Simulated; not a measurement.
# YTe (Pm-3m, relaxed from a PbO start): a single-point run

The task is a single-point run on YTe (Pm-3m, relaxed from a PbO start). The structure is shown as the input types it.

Computed with an electronic-structure code (DFT PBE, scalar-relativistic, plane waves, PAW, unless a step's input says otherwise).

### 1 The system as given

It takes space group Pm-3m (No. 221, cubic). Conventional cell: a = 3.784 Å, b = 3.784 Å, c = 3.784 Å, α = 90.00°, β = 90.00°, γ = 90.00°. Around Y (site symmetry m-3m) lie 8 Te at 3.28 Å. Te (site symmetry m-3m) is surrounded by 8 Y at 3.28 Å.

Structure file:

```cif
data_structure
_symmetry_space_group_name_H-M 'P 1'
_symmetry_Int_Tables_number 1
_cell_length_a 5.3515
_cell_length_b 5.3515
_cell_length_c 3.7839
_cell_angle_alpha 90.000
_cell_angle_beta 90.000
_cell_angle_gamma 90.000
_cell_volume 108.36
loop_
_atom_site_label
_atom_site_type_symbol
_atom_site_fract_x
_atom_site_fract_y
_atom_site_fract_z
_atom_site_occupancy
Y1 Y 0.50000 0.00000 0.50000 1
Y2 Y 0.00000 0.50000 0.50000 1
Te1 Te 0.00000 0.00000 0.00000 1
Te2 Te 0.50000 0.50000 0.00000 1
```

### 2 Input and run

input.yaml reads:

```yaml
crystal:
  lattice:
    - [5.3514736518, 0.0, 0.0]
    - [0.0, 5.3514736518, 0.0]
    - [0.0, 0.0, 3.7838840442]
  atoms:
    - { symbol: "Y", position: [0.5, 0.0, 0.5] }
    - { symbol: "Y", position: [0.0, 0.5, 0.5] }
    - { symbol: Te, position: [0.0, 0.0, 0.0] }
    - { symbol: Te, position: [0.5, 0.5, 0.0] }
basis:
  ecutwfc: 420
  ecutrho_ratio: 4
kpoints:
  mp_grid: { grid: [6, 6, 10] }
hamiltonian:
  xc: pbe
scf:
  occupations: { method: fixed }
  max_iter: 80
output:
  forces: true
  stress: true
```

Command:

```console
$ dft run input.yaml --threads 2 --pin off --max-ram 2662MiB --backend cpu --events-out ev --progress --plain --runs-dir out
```

What happens when this is run?

This run ends as converged, with warnings (band overlap at count, metallic iterate, unresolved pair at count). Its log warns: «a fill by count may have filled part of one level: at k-index 39 the highest filled band, 12.827552 eV, and the lowest empty band, 12.827552 eV, stand 0.000e0 eV apart ...»

The suspect setting: scf.occupations.method is fixed; scf.occupations.width is missing. The risk: fixed occupations where they can't hold. The run converged, but that does not make its result sound.

Run again and compare: set scf.occupations.method to gaussian and scf.occupations.width to 0.05.

Of two timed runs behind this (inputs of 4 atoms), the shorter took 6.2 s of wall time and the longer 28 s, on 2 threads of Arm Neoverse V2. For example: PBE single point, 28 s. The hosts were shared with other jobs. The program was a development build.
